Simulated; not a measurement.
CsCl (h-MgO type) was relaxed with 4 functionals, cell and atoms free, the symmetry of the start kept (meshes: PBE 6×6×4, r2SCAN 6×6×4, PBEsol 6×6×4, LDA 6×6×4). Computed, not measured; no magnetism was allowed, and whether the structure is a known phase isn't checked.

The LDA result:
```
CELL_PARAMETERS angstrom
5.70878 0.00000 0.00000
-2.85439 4.94395 0.00000
0.00000 0.00000 6.69087
ATOMIC_POSITIONS crystal
Cs 0.33333 0.66667 0.25000
Cs 0.66667 0.33333 0.75000
Cl 0.66667 0.33333 0.25000
Cl 0.33333 0.66667 0.75000
```

It is hexagonal, P6_3/mmc (No. 194); a = 5.709 Å, c = 6.691 Å in the conventional setting, 47.21 Å³ an atom. Cs has 5 Cl at 3.30–3.35 Å; Cl has 5 Cs at 3.30–3.35 Å.

Task: Order the functionals by the relaxed volume, smallest first.
A. LDA
B. PBEsol
C. PBE
D. r2SCAN

Result: A (47.21 Å³/atom), B (50.48 Å³/atom), D (53.10 Å³/atom), C (54.11 Å³/atom).

Task: How does the cell change with r2SCAN?

Result: a = 5.939 Å, c = 6.954 Å; the volume differs by +12.5 % from LDA's. Cs is surrounded by 5 Cl at 3.43–3.48 Å; Cl is surrounded by 5 Cs at 3.43–3.48 Å.

Task: How does the cell change with PBEsol?

Result: a = 5.837 Å, c = 6.843 Å; the volume differs by +6.9 % from LDA's. Cs is surrounded by 5 Cl at 3.37–3.42 Å; Cl is surrounded by 5 Cs at 3.37–3.42 Å.

Task: Held at the r2SCAN cell, what mean stress do LDA and PBE find, and does its sign point to their own minimum?

Result: Yes. LDA -1.26 GPa, and its relaxed volume is -11.1 % from r2SCAN's; PBE +0.20 GPa, and its relaxed volume is +1.9 % from r2SCAN's. Compression counts positive, so a positive stress asks for a larger cell.

Wall-clock times with 4 atoms in the input: LDA single point, 4.9 s; LDA relaxation, 11 s; PBE band structure, 14 s; PBEsol relaxation, 15 s; PBE relaxation, 18 s; r2SCAN relaxation, 43 s. They ran on 2 threads (processor not recorded). This isn't a like-for-like benchmark. The program was a development build.
